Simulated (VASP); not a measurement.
# Au: surface energy

Au, slab, 8 atoms in the cell. PBE; PAW potentials Au (PBE set).

Crystal: Au, Fm-3m; Vacuum (Å): 12; k-point spacing in the plane (1/Å): 0.25; Face: (1 0 0); Atomic planes: 8; Free planes on each face: all; Starting cell: bulk cell relaxed first with the same functional.

## Input

INCAR.step1:
```
SYSTEM = Au
  ALGO = Normal
  EDIFF = 1E-7
  ENCUT = 340
  GGA = PE
  ISMEAR = 1
  KPAR = 4
  LASPH = .True.
  LCHARG = .False.
  LREAL = .False.
  LWAVE = .False.
  NELM = 120
  PREC = Accurate
  SIGMA = 0.1
```

INCAR.step3, as INCAR.step1 but for:
```
+ DIPOL = 0.5 0.5 0.5
+ EDIFFG = -0.005
+ IBRION = 2
+ IDIPOL = 3
+ ISIF = 2
+ LDIPOL = .True.
+ LVACPOTAV = .True.
+ LVHAR = .True.
+ NSW = 80
```

KPOINTS.step1:
```
Automatic mesh
0
Gamma
  9 9 26
  0 0 0
```

KPOINTS.step2:
```
Automatic mesh
0
Gamma
  9 9 1
  0 0 0
```

POSCAR.step1:
```
Au
1.0
    2.9335824181      0.0000000000      0.0000000000
    0.0000000000      2.9335824181      0.0000000000
    1.4667912091      1.4667912091      2.0743560210
Au
1
Direct
    0.0000000000      0.0000000000      0.0000000000
```

POSCAR.step2:
```
Au
1.0
    2.9335824181      0.0000000000      0.0000000000
    0.0000000000      2.9335824181      0.0000000000
    0.0000000000      0.0000000000     26.5204921462
Au
8
Direct
    0.2500000000      0.2500000000      0.2262401454
    0.7500000000      0.7500000000      0.3044572468
    0.2500000000      0.2500000000      0.3826743480
    0.7500000000      0.7500000000      0.4608914493
    0.2500000000      0.2500000000      0.5391085507
    0.7500000000      0.7500000000      0.6173256520
    0.2500000000      0.2500000000      0.6955427532
    0.7500000000      0.7500000000      0.7737598546
```

Commands (each step's output is kept before the next begins):
```
cat potpaw_PBE.64/Au/POTCAR > POTCAR
cp INCAR.step1 INCAR
cp KPOINTS.step1 KPOINTS
cp POSCAR.step1 POSCAR
mpirun -np 4 vasp_std > vasp.out
rm WAVECAR CHG
cp KPOINTS.step2 KPOINTS
cp POSCAR.step2 POSCAR
mpirun -np 4 vasp_std > vasp.out
rm WAVECAR CHG
cp INCAR.step3 INCAR
mpirun -np 4 vasp_std > vasp.out
```

## Result

- Surface energy (J/m²): 0.86
- Surface energy, atoms not relaxed (J/m²): 0.87
- Work function, upper and lower face (eV): 5.26, 5.26

Work function: 5.26 eV on both faces.

Spacings from the top against the bulk: -1.0 %, +0.6 %, +0.4 %.

VASP 6.6.1 took 156 s on 4 cores (Intel Xeon 6975P-C (Granite Rapids)), a shared host.
